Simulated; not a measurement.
## BiSb

```yaml
crystal:
  lattice:
    - [5.35984, 0.00000, 0.00000]
    - [-2.67992, 4.64176, 0.00000]
    - [0.00000, 0.00000, 6.87259]
  atoms:
    - { symbol: Sb, position: [0.33333, 0.66667, 0.97053] }
    - { symbol: Sb, position: [0.66667, 0.33333, 0.47053] }
    - { symbol: Bi, position: [0.33333, 0.66667, 0.40547] }
    - { symbol: Bi, position: [0.66667, 0.33333, 0.90547] }
```

Atom numbers follow the list: Sb1, Sb2, Bi3, Bi4.

The structure comes from a relaxation in the same program, started in the wurtzite type, and has space group P6_3mc. Whether it is a known phase or the ground state wasn't checked.

No spin–orbit coupling, which matters for the heavy atoms here.

Methods: DFT, PBE, all-electron LAPW, scalar-relativistic; DFT, PBE, PAW with the program's default frozen-core files, scalar-relativistic.

For LAPW: a Γ-centred 9×9×5 k mesh, Fermi–Dirac smearing of 0.08 eV, basis error target 1 meV/atom, no spin polarisation. PAW takes a cutoff of 420 eV at this cell. The runs share mesh, smearing and spin set-up. Values come from LAPW unless marked.

| Item | Value |
| --- | --- |
| Volume per atom | 42.75 Å³ |
| Pressure at this cell | 0.01 GPa |

Task: Predict this quantity. Band gap.

Result: None at this level of theory (metallic, semimetallic, or a small gap that the functional closes).

Task: Löwdin charges (with 0.10 e of the cell spilling out of the atomic basis, so their sizes and signs hang on that basis): what does the calculation give?

Result: Sb1 -0.09, Bi3 0.15 e.

Task: Give the computed value. Bader charges (from the PAW run).

Result: Sb1 -0.22, Bi3 +0.22 e.

Task: Density of states at the Fermi level (0.2 eV bin): what does the calculation give?

Result: 0.25 states/eV per cell.

Timing: of two timed runs behind this (inputs of 4 atoms), the shorter took 68 s of wall time and the longer 4.7 min, on one thread (processor not recorded). The program was a development build.
